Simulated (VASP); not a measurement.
# SnSe: relaxation of the cell

SnSe, Fm-3m (no. 225), 2 atoms in the cell. PBE; PAW potentials Sn_d_GW, Se_GW (PBE set).

What the run is for: choice of potentials; Relaxation passes: 2.

## Input

INCAR.step1:
```
SYSTEM = SnSe
GGA      = PE             ! functional
ISMEAR   = 0              ! smearing method
SIGMA    = 0.03           ! smearing width, eV
LWAVE    = .FALSE.        ! write WAVECAR
LCHARG   = .FALSE.        ! write CHGCAR
NSW      = 60             ! ionic steps
PREC     = Accurate       ! precision mode
LASPH    = .TRUE.         ! aspherical terms in the spheres
LREAL    = .FALSE.        ! projectors in reciprocal space
ALGO     = Normal         ! electronic algorithm
EDIFF    = 1E-7           ! SCF threshold, eV
NELM     = 120            ! most SCF steps
GGA_COMPAT= .FALSE.      
IBRION   = 2              ! ionic algorithm
ISIF     = 3              ! what is computed and relaxed
EDIFFG   = -0.005         ! ionic threshold
NELMIN   = 4            
ENCUT    = 500            ! plane-wave cutoff, eV
EFERMI   = MIDGAP        
```

INCAR.step3, as INCAR.step1 but for:
```
- NSW = 60
- IBRION = 2
- ISIF = 3
- EDIFFG = -0.005
- NELMIN = 4
+ ISIF = 2
```

KPOINTS:
```
k-points
0
Gamma
  7 7 7
```

POSCAR.step1:
```
SnSe
1.0
    0.0000000000      3.0100000000      3.0100000000
    3.0100000000      0.0000000000      3.0100000000
    3.0100000000      3.0100000000      0.0000000000
Sn Se
1 1
Direct
    0.0000000000      0.0000000000      0.0000000000
    0.5000000000      0.5000000000      0.5000000000
```

Commands (each step's output is kept before the next begins):
```
cat potpaw_PBE.64/Sn_d_GW/POTCAR potpaw_PBE.64/Se_GW/POTCAR > POTCAR
cp INCAR.step1 INCAR
cp POSCAR.step1 POSCAR
mpirun -np 1 vasp_std > vasp.out
cp CONTCAR POSCAR
mpirun -np 1 vasp_std > vasp.out
cp CONTCAR POSCAR
cp INCAR.step3 INCAR
mpirun -np 1 vasp_std > vasp.out
```

## Result

- Volume (A^3): 55.538
- Pressure left (GPa): 0.00
- Ionic steps: 4
- SCF steps in all: 61

Ionic steps, the passes one after another, each with its plane waves set up anew:

| Step | Energy (eV) | Volume (A^3/atom) | Pressure (GPa) | SCF steps |
|---|---|---|---|---|
| 1 | -8.22311 | 27.2709 | 0.92 | 14 |
| 2 | -8.22574 | 27.8927 | -0.21 | 10 |
| 3 | -8.22591 | 27.7688 | -0.00 | 9 |
| 4 | -8.22605 | 27.7688 | 0.00 | 14 |

The volume after each pass is 27.7688, 27.7688 A^3/atom.

VASP 6.6.1 took 84 s on 1 core (Intel Xeon Platinum 8488C (Sapphire Rapids)), a shared host.
